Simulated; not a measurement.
## Br started on a H site at the face of a (111) slab of diamond, 10.8 Å thick as cut, ended by H

Level of theory: DFT, PBEsol, PAW, plane waves.

Command (of this form; memory limits and the device number are left out):

```sh
dft run in.yaml --threads 7 --pin off --runs-dir r --events-out ev --progress --plain
```

The input less its lattice and atoms:

```yaml
kpoints:
  mp_grid: { grid: [3, 3, 1] }
hamiltonian:
  xc: pbesol
scf:
  occupations: { method: fermi_dirac, width: 0.01 }
relax:
  f_tol: 0.03
  max_steps: 80
  escape_saddle: false
  adjacent_minimum: "off"
output:
  forces: true
  eigenvalues: true
  populations: true
```

Start:

```
C H Br
1.0
     3.55380   -3.55380    0.00000
     0.00000    3.55380   -3.55380
    15.16808   15.16808   15.16808
C H Br
48 7 1
Direct
  0.99631 0.99499 0.70433
  0.67044 0.33691 0.31380
  0.33147 0.66502 0.39367
  0.99966 0.00216 0.47057
  0.66435 0.33581 0.54750
  0.33266 0.67156 0.62537
  0.00234 0.99930 0.29413
  0.67173 0.34375 0.37471
  0.33471 0.67720 0.45024
  0.99936 0.99920 0.52900
  0.67689 0.33999 0.60836
  0.33280 0.65883 0.68509
  0.50413 0.99238 0.70585
  0.17202 0.33625 0.31533
  0.83089 0.66133 0.39202
  0.49883 0.99566 0.46971
  0.16929 0.33639 0.54885
  0.82993 0.66162 0.62685
  0.49110 0.99766 0.29479
  0.17272 0.34478 0.37297
  0.82994 0.66637 0.45172
  0.50209 0.99965 0.52935
  0.16132 0.32808 0.60805
  0.83749 0.67191 0.68484
  0.49934 0.49404 0.70517
  0.16775 0.83244 0.31420
  0.83181 0.16960 0.39251
  0.49863 0.49022 0.47101
  0.16703 0.83428 0.54829
  0.83558 0.16820 0.62667
  0.49478 0.49270 0.29583
  0.16425 0.82617 0.37340
  0.83690 0.16764 0.45254
  0.50379 0.50071 0.52844
  0.16677 0.83269 0.60620
  0.83554 0.17669 0.68556
  0.00310 0.50858 0.70407
  0.67914 0.83790 0.31494
  0.33454 0.17145 0.39201
  0.99611 0.49061 0.47062
  0.67566 0.83547 0.54970
  0.33201 0.17108 0.62603
  0.99325 0.49333 0.29586
  0.66410 0.83211 0.37322
  0.32869 0.16607 0.45125
  0.99399 0.50196 0.52820
  0.67221 0.82943 0.60735
  0.33310 0.16775 0.68574
  0.99996 0.99811 0.74847
  0.00066 0.00251 0.25208
  0.49967 0.99674 0.74945
  0.50086 0.99945 0.25166
  0.50433 0.50551 0.25086
  0.00257 0.50152 0.74770
  0.99701 0.50009 0.25129
  0.50323 0.50320 0.74732
```

Steps:

| step | energy less the first (eV) | largest force component (eV/Å) |
| --- | --- | --- |
| start | 0.000 | 79.789 |
| 1 | -22.929 | 21.729 |
| 2 | -28.307 | 9.815 |
| 3 | -30.520 | 3.693 |
| 4 | -31.178 | 0.909 |
| 5 | -31.261 | 0.064 |
| 6 | -31.262 | 0.008 |

A structure on the way, about -28.31 eV from the start:

```xyz
56
Lattice="3.5538 -3.5538 0.0000 0.0000 3.5538 -3.5538 15.1681 15.1681 15.1681" Properties=species:S:1:pos:R:3 pbc="T T T"
C    14.2306   10.6749    7.1284
C     7.1290    3.5736    3.5695
C     7.1394    7.1435    3.5859
C    10.6887    3.5868    7.1372
C    10.6823    7.1318    7.1236
C    10.6790   10.6885    7.1161
C     4.4809    8.0288    0.9271
C     8.0401    4.4892    4.4684
C     8.0209    8.0307    4.4538
C     8.0266    8.0230    8.0230
C    11.5963    8.0248    8.0206
C    11.5679   11.5648    8.0164
C    12.4724   12.4480    7.1412
C     5.3685    5.3567    3.5754
C     8.9084    5.3557    3.5866
C     8.9074    8.9031    3.5878
C     8.9160    8.9139    7.1343
C    12.4653    8.9023    7.1344
C     6.2442    6.2613    0.9284
C     6.2559    6.2539    4.4556
C     9.7986    6.2551    4.4789
C     9.8065    9.7996    4.4732
C     9.8000    9.8032    8.0321
C    13.3577    9.7832    7.9979
C    12.4258   10.6413    8.8910
C     5.3544    7.1247    1.8018
C     8.9148    3.5904    5.3533
C     8.9169    7.1303    5.3743
C     8.9091   10.6839    5.3518
C    12.4727    7.1356    8.9095
C     6.2550    4.4783    2.7100
C     6.2459    8.0237    2.6998
C     9.8151    4.4760    6.2536
C     9.8040    8.0177    6.2469
C     9.7928   11.5600    6.2336
C    13.3642    8.0366    9.7958
C    10.6813   12.4554    8.8854
C     7.1486    5.3502    1.7992
C     7.1382    5.3673    5.3511
C    10.6864    5.3558    5.3710
C    10.7091    8.9063    5.3589
C    10.6802    8.9098    8.9057
C     8.0234    2.7038    2.7127
C     8.0260    6.2512    2.6897
C     8.0224    6.2580    6.2508
C    11.5675    6.2494    6.2386
C    11.5850    9.7871    6.2505
C    11.5669    9.7886    9.8043
H    11.3317   14.8707    7.7822
H     3.8379    3.8401    3.8250
H    13.1087   13.1093    7.7933
H     5.6087    5.6013    0.2770
H     5.6115    3.8280    2.0314
H    11.3333   13.0999    9.5313
H     7.3719    2.0541    2.0503
Br   13.3429   11.5575    9.7791
```

End:

```xyz
56
Lattice="3.5538 -3.5538 0.0000 0.0000 3.5538 -3.5538 15.1681 15.1681 15.1681" Properties=species:S:1:pos:R:3 pbc="T T T"
C    10.6701   10.6703   10.6673
C     7.1279    3.5714    3.5714
C     7.1310    7.1283    3.5743
C     7.1312    7.1280    7.1285
C    10.6837    7.1277    7.1271
C    10.6859   10.6765    7.1293
C     4.4789    4.4762    4.4761
C     8.0203    4.4638    4.4637
C     8.0195    8.0169    4.4629
C     8.0198    8.0168    8.0170
C    11.5720    8.0154    8.0154
C    11.5797   11.5803    8.0231
C    12.4500    8.8905   10.6673
C     5.3510    5.3483    3.5713
C     8.9079    5.3513    3.5743
C     8.9076    5.3516    7.1285
C     8.9073    8.9041    7.1271
C    12.4561    8.9063    7.1293
C     6.2558    2.6993    4.4761
C     6.2434    6.2407    4.4637
C     9.7965    6.2399    4.4630
C     9.7964    6.2402    8.0170
C     9.7950    9.7924    8.0154
C    13.3599    9.8000    8.0230
C    12.4435   10.6639    8.8869
C     5.3509    7.1251    1.7944
C     8.9081    3.5747    5.3515
C     8.9074    7.1278    5.3509
C     8.9092   10.6833    5.3526
C    12.4597    7.1263    8.9031
C     6.2559    4.4762    2.6993
C     6.2432    8.0174    2.6866
C     9.7970    4.4635    6.2404
C     9.7954    8.0158    6.2389
C     9.8009   11.5750    6.2443
C    13.3492    8.0157    9.7925
C    10.6701   12.4443    8.8933
C     7.1280    5.3483    1.7944
C     7.1309    5.3513    5.3513
C     7.1312    8.9054    5.3510
C    10.6837    8.9041    5.3506
C    10.6859    8.9063    8.8995
C     4.4789    6.2530    2.6992
C     8.0204    6.2407    2.6868
C     8.0195    6.2399    6.2400
C     8.0198    9.7940    6.2398
C    11.5720    9.7924    6.2384
C    11.5797    9.8001    9.8033
H    11.3106   14.8589    7.7543
H     3.8359    3.8334    3.8331
H    13.0847   13.0850    7.7542
H     5.6130    2.0563    3.8332
H     5.6130    3.8334    2.0563
H    11.3107   13.0851    9.5280
H     3.8359    5.6101    2.0563
Br   13.6209   11.8416   10.0646
```

The calculation finished and met its thresholds.

Time: 110 s of wall time on 7 threads of a Neoverse-V2 processor, on a host shared with other runs; peak host memory 2.4 GiB.

Problem. How much energy did the relaxation gain, and which atom moved most?

Solution. 31.26 eV in 6 steps, from a start with small random displacements; atom 56 (Br) moved 0.88 Å, the median atom 0.04 Å (drift of the whole cell removed).
